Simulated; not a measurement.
**ThSb (PtS type): a single-point run**

Aim: a sound single-point run of ThSb (PtS type). The structure is shown as the input types it.

Program: an electronic-structure code. Level of theory: DFT PBEsol, scalar-relativistic, plane waves, PAW. These are calculated values, not measurements.

## Step 1: The structure to begin with

Symmetry: P4_2/mmc, No. 131, tetragonal system. The conventional cell has a = 4.266 Å, b = 4.266 Å, c = 8.780 Å, α = 90.00°, β = 90.00°, γ = 90.00°. Around Th (site symmetry mmm) lie 4 Sb at 3.06 Å. Sb (site symmetry -4m2) has 4 Th at 3.06 Å as nearest neighbours.

Coordinates:

```cif
data_structure
_symmetry_space_group_name_H-M 'P 1'
_symmetry_Int_Tables_number 1
_cell_length_a 4.2657
_cell_length_b 4.2657
_cell_length_c 8.7799
_cell_angle_alpha 90.000
_cell_angle_beta 90.000
_cell_angle_gamma 90.000
_cell_volume 159.76
loop_
_atom_site_label
_atom_site_type_symbol
_atom_site_fract_x
_atom_site_fract_y
_atom_site_fract_z
_atom_site_occupancy
Th1 Th 0.00000 0.50000 0.00000 1
Th2 Th 0.50000 0.00000 0.50000 1
Sb1 Sb 0.00000 0.00000 0.25000 1
Sb2 Sb 0.00000 0.00000 0.75000 1
```

## Step 2: The run

input.yaml reads:

```yaml
crystal:
  lattice:
    - [4.2657492737, 0.0, 0.0]
    - [0.0, 4.2657492737, 0.0]
    - [0.0, 0.0, 8.7798833866]
  atoms:
    - { symbol: Th, position: [0.0, 0.5, 0.0] }
    - { symbol: Th, position: [0.5, 0.0, 0.5] }
    - { symbol: Sb, position: [0.0, 0.0, 0.25] }
    - { symbol: Sb, position: [0.0, 0.0, 0.75] }
basis:
  ecutwfc: 30
  ecutrho_ratio: 4
kpoints:
  mp_grid: { grid: [8, 8, 4] }
hamiltonian:
  xc: pbesol
scf:
  occupations: { method: gaussian, width: 0.05 }
  max_iter: 100
output:
  forces: true
  stress: true
```

On the command line:

```console
$ dft run input.yaml --threads 4 --pin off --max-ram 4096MiB --backend cpu --events-out ev --progress --plain --runs-dir out
```

What happens when this is run?

The program finished normally, with warnings (cutoff below recommended). It gives a pressure of -768 GPa, which is large.

In the input, basis.ecutwfc is 30. The basis cutoff is far too low: the plane waves can't represent the orbitals near the cores. The potentials' recommended cutoff is 420 eV.

Run again and compare: set basis.ecutwfc to 420.

Of two timed runs behind this (inputs of 4 atoms), the shorter took 0.96 s of wall time and the longer 35 s, on 4 threads of Arm Neoverse N1. Among them: PBEsol single point, 35 s. The hosts were shared, and the program was a development build.
